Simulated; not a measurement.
Method: DFT PBE, scalar-relativistic, plane waves, PAW. All cells share a 420 eV cutoff and Γ-centred k meshes spaced at most about 0.3 Å⁻¹ (about 0.25 or finer for metals, 2π included). No spin polarisation.

These are static total energies at zero pressure.

Two forms of Zn2S were relaxed alike.

A.

```yaml
crystal:
  lattice:
    - [3.66548, 0.00000, 0.00000]
    - [0.00000, 3.66548, 0.00000]
    - [0.00000, 0.00000, 12.79099]
  atoms:
    - { symbol: Zn, position: [0.50000, 0.00000, 0.88791] }
    - { symbol: Zn, position: [0.00000, 0.50000, 0.11209] }
    - { symbol: Zn, position: [0.50000, 0.00000, 0.54502] }
    - { symbol: Zn, position: [0.00000, 0.50000, 0.45498] }
    - { symbol: Zn, position: [0.50000, 0.00000, 0.34323] }
    - { symbol: Zn, position: [0.00000, 0.50000, 0.65677] }
    - { symbol: S, position: [0.00000, 0.00000, 0.00000] }
    - { symbol: S, position: [0.50000, 0.50000, 0.22490] }
    - { symbol: S, position: [0.50000, 0.50000, 0.77510] }
```

B.

```yaml
crystal:
  lattice:
    - [2.65994, -2.63029, 0.00000]
    - [2.65994, 2.63029, 0.00000]
    - [-1.52773, 0.00000, 12.75526]
  atoms:
    - { symbol: Zn, position: [0.01663, 0.42042, 0.89009] }
    - { symbol: Zn, position: [0.57958, 0.98337, 0.10991] }
    - { symbol: Zn, position: [0.87322, 0.66502, 0.52028] }
    - { symbol: Zn, position: [0.33498, 0.12678, 0.47972] }
    - { symbol: Zn, position: [0.14730, 0.58779, 0.33477] }
    - { symbol: Zn, position: [0.41221, 0.85270, 0.66523] }
    - { symbol: S, position: [0.04803, 0.95197, 0.00000] }
    - { symbol: S, position: [0.61311, 0.51571, 0.22065] }
    - { symbol: S, position: [0.48429, 0.38689, 0.77935] }
```

Question: Which form is favoured at zero pressure, and by what margin per atom?

Answer: B is lower, by 30 meV/atom. A has space group P-4m2 (No. 115), 19.1 Å³/atom and no gap on its mesh; B has space group C2 (No. 5), 19.8 Å³/atom and no gap. Counting S atoms around Zn (those within 1.25 times the shortest such distance or 1.15 times the sum of covalent radii, 1.27 where that leaves under three; the shortest distance is added where it exceeds 1.18 times the sum of covalent radii; a slash parts the counts of unlike sites), A has Zn 2/2 from 3.5 Å/4 and B has Zn 2/4/5 from 3.9 Å. The lower one is the more open, so pressure narrows the difference. In A, around Zn on its first site lie 4 S at 2.33 Å and 12 Zn at 3.67–3.93 Å; Zn on its second site has 1 Zn at 2.58 Å and 8 Zn at 2.84–2.96 Å; S on a site of symmetry -4m2 is surrounded by 4 Zn at 2.33 Å; 2 more sites not described. In B, Zn on its first site is surrounded by 4 S at 2.34–2.35 Å and 12 Zn at 3.74–3.99 Å; Zn on its second site is surrounded by 6 Zn at 2.57–2.69 Å and 1 Zn at 2.85 Å; S on a site of symmetry 2 has 4 Zn at 2.34 Å; 2 more sites not described. Origin: A, invented; B, invented, then shaken at random and relaxed again.

For metals, differences of a few meV/atom aren't resolved. Cells relaxed within their symmetry can be saddle points.
